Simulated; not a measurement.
Computed with an electronic-structure code, DFT PBE, scalar-relativistic, plane waves, PAW. Cutoff 420 eV, Γ-centred meshes of about 0.25 Å⁻¹ or finer for metals and 0.3 Å⁻¹ for insulators (2π included), Gaussian smearing. No spin polarisation.

This relaxed TaGe3W2 cell comes from a structure search over trial cells.

Space group P6_3/mcm (No. 193). a = 5.426 Å, b = 5.426 Å, c = 7.681 Å, α = 90.00°, β = 90.00°, γ = 120.00°
```
atom  site  symmetry       x       y       z
  Ta    2b      -3.m  0.0000  0.0000  0.5000
  Ge    6g       m2m  0.3397  0.0000  0.2500
   W    4d       3.2  0.6667  0.3333  0.5000
```

Q: Is it a true minimum?

A: As far as tested, yes. The phonons on a 2×2×1 q mesh of the computed 12-atom cell show no imaginary mode. (Phonon run: 6×6×4 k mesh, Gaussian smearing of 0.10 eV.) After random moves of the atoms it relaxes back. The optical modes at Γ run from 53 to 282 cm⁻¹. Around Ta lie 6 Ge at 2.66 Å and 6 W at 3.13 Å; around Ge lie 4 W at 2.63 Å, 2 Ta at 2.66 Å and 6 Ge at 3.10–3.19 Å; around W lie 6 Ge at 2.63 Å, 3 Ta at 3.13 Å and 3 W at 3.13 Å.

Spin–orbit coupling, which can matter for Ta and W, is left out. Phonons of metals hang on the k mesh and the smearing.

Wall times, where recorded: PBE cell relaxation (12 atoms), 78 s on one thread; PBE phonon run, 9 min on 3 threads. They ran on Intel Xeon 6975P-C (Granite Rapids). Each time covers all that its run computed. The hosts were shared with other jobs. The program was a development build.
